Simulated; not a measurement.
CaSe as a honeycomb monolayer, relaxed with r2SCAN. The sheet's in-plane cell has a = 4.767 Å, b = 4.767 Å (γ = 120.0°), and its outermost atoms lie 0.00 Å apart along the normal. Ca has 3 Se at 2.75 Å; Se has 3 Ca at 2.75 Å.

```cif
data_structure
_symmetry_space_group_name_H-M 'P 1'
_symmetry_Int_Tables_number 1
_cell_length_a 4.7667
_cell_length_b 4.7667
_cell_length_c 24.6000
_cell_angle_alpha 90.000
_cell_angle_beta 90.000
_cell_angle_gamma 120.000
_cell_volume 484.06
loop_
_atom_site_label
_atom_site_type_symbol
_atom_site_fract_x
_atom_site_fract_y
_atom_site_fract_z
_atom_site_occupancy
Ca1 Ca 0.33333 0.66667 0.33333 1
Se1 Se 0.66667 0.33333 0.33334 1
```
The sheet repeats along a and b alone.

The questions ask for values computed with an electronic-structure code on this geometry. Non-magnetic throughout. Whether this structure exists isn't addressed.

**Question.** What gap does LDA give, and where are the band edges?

**Answer.** LDA gives an indirect gap of 2.89 eV, from K to Γ; the least direct gap is 3.04 eV at Γ.

**Question.** How does the gap change from LDA to PBE (6×6×1)?

**Answer.** With PBE the valence top lies at K and the conduction bottom at Γ, 3.01 eV higher; the smallest vertical gap, at Γ, is 3.15 eV. The gap differs by +0.12 eV from LDA's.

**Question.** Estimate the gap with r2SCANh on 6×6×1.

**Answer.** With r2SCANh the valence top lies at K and the conduction bottom at Γ, 4.12 eV higher; the smallest vertical gap, at Γ, is 4.29 eV. The gap differs by +1.23 eV from LDA's.

**Question.** What does HSE06 give for the gap (6×6×1 mesh)?

**Answer.** The HSE06 gap is indirect, 3.86 eV (K to Γ), below the direct gap of 4.04 eV at Γ. The gap differs by +0.97 eV from LDA's.

**Question.** How does the gap change from LDA to HSE06+SOC (6×6×1)?

**Answer.** The HSE06+SOC gap is indirect, 3.83 eV (K to Γ), below the direct gap of 4.00 eV at Γ. Spin-orbit coupling itself accounts for -0.02 eV. The gap differs by +0.94 eV from LDA's.

Only the levels marked +SOC include spin-orbit coupling.

Set aside, since their points miss a band edge that the other levels read or their mesh is too coarse: LC-ωPBE.

Timing: 7 timed runs behind this (inputs of 2 atoms) took 3.1 to 39 s of wall time each (median 21 s), on 2 threads of AMD EPYC 7R13 (Zen 3), plus one NVIDIA H100 GPU for 5 of the runs. For example: LDA single point, 3.1 s on 2 threads; PBE band structure, 5.7 s on 2 threads; r2SCAN relaxation, 11 s on one NVIDIA H100 GPU, with 2 threads; PBE relaxation, 21 s on one NVIDIA H100 GPU, with 2 threads; HSE06 single point, 29 s on one NVIDIA H100 GPU, with 2 threads; r2SCANh single point, 31 s on one NVIDIA H100 GPU, with 2 threads. The times give a sense of scale, and aren't a controlled comparison. The hosts were shared, and the program was a development build.
